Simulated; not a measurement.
## Nb started on a Be site and a S vacancy, 6.28 Å apart on the ideal sites in zincblende BeS, 63 atoms, charge 0

All numbers below come from DFT, PBEsol, PAW, plane waves.

Command:

```sh
dft run in.yaml --threads 8 --pin off --max-ram 118750MiB --runs-dir r --events-out ev --progress --plain --backend cuda --devices 0,
```

The input less its lattice and atoms (starting moments on atoms near the defect: 1 μB in all):

```yaml
crystal:
  symmetry: { detect: false }
kpoints:
  mp_grid: { grid: [1, 1, 1], shift: [0.25, 0.25, 0.25] }
hamiltonian:
  xc: pbesol
magnetization:
  spin_polarized: true
scf:
  occupations: { method: fermi_dirac, width: 0.01 }
relax:
  f_tol: 0.03
  max_steps: 80
  escape_saddle: false
  adjacent_minimum: "off"
output:
  forces: true
  eigenvalues: true
  populations: true
```

Start:

```xyz
63
Lattice="9.6760 0.0000 0.0000 0.0000 9.6760 0.0000 0.0000 0.0000 9.6760" Properties=species:S:1:pos:R:3 pbc="T T T"
Be    0.0121    9.6486    0.0129
Be    0.0114    9.6593    4.8232
Be    9.6657    4.8701    0.0125
Be    0.0229    4.9011    4.8544
Be    4.8426    9.6751    9.6387
Be    4.8327    0.0030    4.8414
Be    4.8303    4.8470    9.6430
Be    2.3947    2.4392    0.0177
Be    2.4098    2.3986    4.8301
Be    2.4570    7.2383    9.6602
Be    2.4448    7.2159    4.7958
Be    7.2684    2.4347    9.6387
Be    7.2650    2.4460    4.8371
Be    7.2622    7.2597    9.6654
Be    7.2572    7.2958    4.8408
Be    2.4309    0.0427    2.4147
Be    2.4007    0.0018    7.2734
Be    2.3825    4.8641    2.4078
Be    2.4378    4.8447    7.2114
Be    7.2222    0.0545    2.4214
Be    7.2719    9.6636    7.2280
Be    7.2271    4.8370    2.4575
Be    7.2172    4.8442    7.2903
Be    9.6692    2.4000    2.4192
Be    0.0081    2.3990    7.2295
Be    0.0117    7.2596    2.4213
Be    9.6434    7.2345    7.2761
Be    4.8372    2.4525    2.4090
Be    4.8269    2.4128    7.2622
Be    4.8532    7.2372    2.4097
Be    4.8357    7.2864    7.2468
Nb    4.8213    4.8518    4.8349
S     1.1730    1.2069    6.0280
S     1.2371    6.0366    1.2076
S     1.2247    6.0348    6.0593
S     6.0677    1.2041    1.2121
S     6.0664    1.2250    6.0871
S     6.0575    6.0407    1.1712
S     6.0923    6.0288    6.0158
S     3.6205    3.6365    1.2050
S     3.6637    3.6168    6.0430
S     3.6099    8.4503    1.2357
S     3.6589    8.4726    6.0573
S     8.4478    3.6314    1.2384
S     8.4896    3.5984    6.0186
S     8.4553    8.4914    1.2325
S     8.4888    8.4434    6.0565
S     3.6741    1.1868    3.6157
S     3.6400    1.2103    8.4592
S     3.6348    6.0492    3.6071
S     3.6436    6.0297    8.4617
S     8.4741    1.1837    3.5980
S     8.4564    1.2238    8.4626
S     8.4724    6.0391    3.6288
S     8.4757    6.0478    8.5043
S     1.2343    3.6458    3.6337
S     1.2293    3.6190    8.4633
S     1.2217    8.4628    3.6137
S     1.2077    8.4587    8.4919
S     6.0363    3.6148    3.6165
S     6.0332    3.6397    8.4408
S     6.0874    8.4340    3.6484
S     6.0730    8.4656    8.4677
```

Steps:

```json
{"step": "start", "energy less the first (eV)": "0.000", "largest force component (eV/Å)": "3.996"}
{"step": "1", "energy less the first (eV)": "-2.940", "largest force component (eV/Å)": "0.862"}
{"step": "2", "energy less the first (eV)": "-3.386", "largest force component (eV/Å)": "0.232"}
{"step": "3", "energy less the first (eV)": "-3.421", "largest force component (eV/Å)": "0.046"}
{"step": "4", "energy less the first (eV)": "-3.424", "largest force component (eV/Å)": "0.016"}
```

A structure on the way, about -3.39 eV from the start:

```
Be Nb S
1.0
     9.67599    0.00000    0.00000
     0.00000    9.67599    0.00000
     0.00000    0.00000    9.67599
Be Nb S
31 1 31
Direct
  0.00832 0.00658 0.00752
  0.00129 0.00002 0.49861
  0.00076 0.49978 0.00001
  0.00176 0.49973 0.49856
  0.50013 0.00046 0.99933
  0.49785 0.00098 0.49771
  0.49870 0.49880 0.00003
  0.24186 0.24263 0.00913
  0.24387 0.24353 0.49883
  0.25059 0.75059 0.99923
  0.24472 0.75515 0.49590
  0.75258 0.24917 0.99893
  0.75694 0.24534 0.49802
  0.75208 0.75136 0.00090
  0.75591 0.75708 0.49903
  0.24226 0.00947 0.24088
  0.24921 0.99986 0.75119
  0.24326 0.49963 0.24348
  0.24411 0.49747 0.75496
  0.75084 0.00185 0.24870
  0.75211 0.00162 0.75043
  0.75597 0.49720 0.24484
  0.75447 0.49947 0.75608
  0.00925 0.24111 0.24130
  0.99992 0.24837 0.75006
  0.00008 0.75162 0.24863
  0.00135 0.75147 0.75165
  0.49973 0.24649 0.24499
  0.49911 0.24356 0.75535
  0.49921 0.75515 0.24380
  0.49901 0.75629 0.75420
  0.49946 0.50201 0.50294
  0.12224 0.12219 0.62596
  0.12280 0.62610 0.12203
  0.12569 0.62442 0.62484
  0.62663 0.12317 0.12297
  0.62582 0.12480 0.62444
  0.62569 0.62472 0.12452
  0.64203 0.64053 0.63980
  0.37203 0.37165 0.12492
  0.36026 0.35864 0.63833
  0.37090 0.88143 0.12231
  0.37493 0.87549 0.62423
  0.88307 0.36991 0.12222
  0.87618 0.37421 0.62451
  0.87926 0.87947 0.12409
  0.87944 0.87817 0.62631
  0.37192 0.12457 0.37087
  0.37102 0.12274 0.88121
  0.36063 0.63810 0.35957
  0.37509 0.62431 0.87487
  0.88271 0.12223 0.36950
  0.87962 0.12438 0.87889
  0.87646 0.62471 0.37401
  0.87922 0.62624 0.87805
  0.12585 0.37140 0.37119
  0.12267 0.36921 0.88182
  0.12280 0.88190 0.36961
  0.12528 0.87919 0.87922
  0.63831 0.36229 0.36217
  0.62526 0.37457 0.87518
  0.62588 0.87525 0.37475
  0.62702 0.87777 0.87756
```

End:

```
Be Nb S
1.0
     9.67599    0.00000    0.00000
     0.00000    9.67599    0.00000
     0.00000    0.00000    9.67599
Be Nb S
31 1 31
Direct
  0.00934 0.00875 0.00843
  0.00051 0.00016 0.49852
  0.00062 0.49898 0.00010
  0.00108 0.49822 0.49768
  0.49973 0.00051 0.00046
  0.49895 0.00023 0.49758
  0.49896 0.49813 0.99967
  0.24088 0.24019 0.00983
  0.24428 0.24349 0.49908
  0.24972 0.75067 0.99920
  0.24488 0.75628 0.49614
  0.75125 0.24936 0.99957
  0.75589 0.24516 0.49659
  0.75203 0.75145 0.00042
  0.75702 0.75593 0.49959
  0.24044 0.01082 0.23974
  0.24964 0.99924 0.75021
  0.24491 0.49923 0.24312
  0.24410 0.49755 0.75630
  0.75117 0.99970 0.24906
  0.75193 0.00109 0.75100
  0.75574 0.49743 0.24414
  0.75708 0.49943 0.75547
  0.01109 0.23990 0.23983
  0.99959 0.24901 0.75052
  0.99960 0.75107 0.24873
  0.00221 0.75148 0.75104
  0.49970 0.24621 0.24511
  0.49952 0.24396 0.75543
  0.49919 0.75534 0.24366
  0.49994 0.75588 0.75517
  0.49954 0.50328 0.50488
  0.12241 0.12221 0.62582
  0.12253 0.62620 0.12221
  0.12565 0.62501 0.62424
  0.62618 0.12348 0.12333
  0.62578 0.12459 0.62409
  0.62567 0.62472 0.12381
  0.64372 0.64247 0.64263
  0.37206 0.37167 0.12413
  0.35914 0.35816 0.63982
  0.37066 0.88142 0.12259
  0.37509 0.87529 0.62396
  0.88210 0.37003 0.12257
  0.87627 0.37449 0.62431
  0.87907 0.87905 0.12413
  0.87930 0.87839 0.62586
  0.37208 0.12510 0.37125
  0.37086 0.12247 0.88094
  0.36038 0.63857 0.35813
  0.37510 0.62465 0.87489
  0.88201 0.12266 0.36978
  0.87911 0.12457 0.87872
  0.87609 0.62488 0.37413
  0.87942 0.62601 0.87796
  0.12565 0.37140 0.37098
  0.12259 0.36994 0.88150
  0.12273 0.88195 0.36950
  0.12534 0.87889 0.87858
  0.63834 0.36282 0.36160
  0.62568 0.37463 0.87493
  0.62560 0.87506 0.37435
  0.62630 0.87864 0.87812
```

Self-consistency was reached.

Time: 13 s of wall time on one NVIDIA GB300 with 8 processor threads, on a host shared with other runs; peak host memory 1.8 GiB.

Task: How much energy did the relaxation gain, and which atom moved most?

Result: 3.42 eV in 4 steps, from a start with small random displacements; atom 39 (S) moved 0.31 Å, the median atom 0.06 Å (drift of the whole cell removed).

The moment started at 1 μB and ended at 1.0 μB; no other spin state is shown. The one k point has no symmetry partners, which can distort the end along one axis.
